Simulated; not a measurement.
Theory: DFT PBE, scalar-relativistic, plane waves, PAW. Settings: cutoff 420 eV, Γ-centred meshes spaced at most about 0.3 Å⁻¹, and about 0.25 Å⁻¹ or finer for metals (2π included), Gaussian smearing. No spin polarisation.

Each guess is relaxed in cell and atoms at zero pressure, on a coarse mesh first where it starts far from rest and then on a converged one. The steps can't lower the symmetry of the start, but it can rise. Energies are static (0 K, no zero-point motion).

Two unrelaxed guesses for ZrInF3:

Guess 1.

```yaml
crystal:
  lattice:
    - [4.08106, 0.00000, 0.00000]
    - [-2.04053, 3.53430, 0.00000]
    - [0.00000, 0.00000, 6.30447]
  atoms:
    - { symbol: Zr, position: [0.00000, 0.00000, 0.50000] }
    - { symbol: In, position: [0.00000, 0.00000, 0.00000] }
    - { symbol: F, position: [0.50000, 0.00000, 0.50000] }
    - { symbol: F, position: [0.00000, 0.50000, 0.50000] }
    - { symbol: F, position: [0.50000, 0.50000, 0.50000] }
```

Guess 2.

```yaml
crystal:
  lattice:
    - [3.76352, 0.00000, 0.00000]
    - [-1.88176, 3.25930, 0.00000]
    - [0.00000, 0.00000, 7.40589]
  atoms:
    - { symbol: Zr, position: [0.00000, 0.00000, 0.00000] }
    - { symbol: In, position: [0.00000, 0.00000, 0.50000] }
    - { symbol: F, position: [0.50000, 0.00000, 0.00000] }
    - { symbol: F, position: [0.00000, 0.50000, 0.00000] }
    - { symbol: F, position: [0.50000, 0.50000, 0.00000] }
```

Task: Where do they end, and which end is lower?

Result: Both fall into one structure. Guess 1: P6/mmm at 18.2 Å³/atom → P6/mmm at 21.6 Å³/atom; Guess 2: P6/mmm at 18.2 Å³/atom → P6/mmm at 21.6 Å³/atom. Conventional cell: a = 4.412 Å, c = 6.402 Å. Around Zr lie 6 F at 2.21 Å and 2 In at 3.20 Å; In has 2 Zr at 3.20 Å; around F lie 4 F at 2.21 Å and 2 Zr at 2.21 Å.

```cif
data_structure
_symmetry_space_group_name_H-M 'P 1'
_symmetry_Int_Tables_number 1
_cell_length_a 4.4121
_cell_length_b 4.4121
_cell_length_c 6.4017
_cell_angle_alpha 90.000
_cell_angle_beta 90.000
_cell_angle_gamma 120.000
_cell_volume 107.92
loop_
_atom_site_label
_atom_site_type_symbol
_atom_site_fract_x
_atom_site_fract_y
_atom_site_fract_z
_atom_site_occupancy
Zr1 Zr 0.00000 0.00000 0.50000 1
In1 In 0.00000 0.00000 0.00000 1
F1 F 0.50000 0.00000 0.50000 1
F2 F 0.00000 0.50000 0.50000 1
F3 F 0.50000 0.50000 0.50000 1
```

Ends held by symmetry can be saddle points. This end isn't the lowest form computed: that has space group P4mm (No. 99) and lies 284 meV/atom below it. Some structure types and database cells were kept out of the candidates from the start, so a known form may be missing.
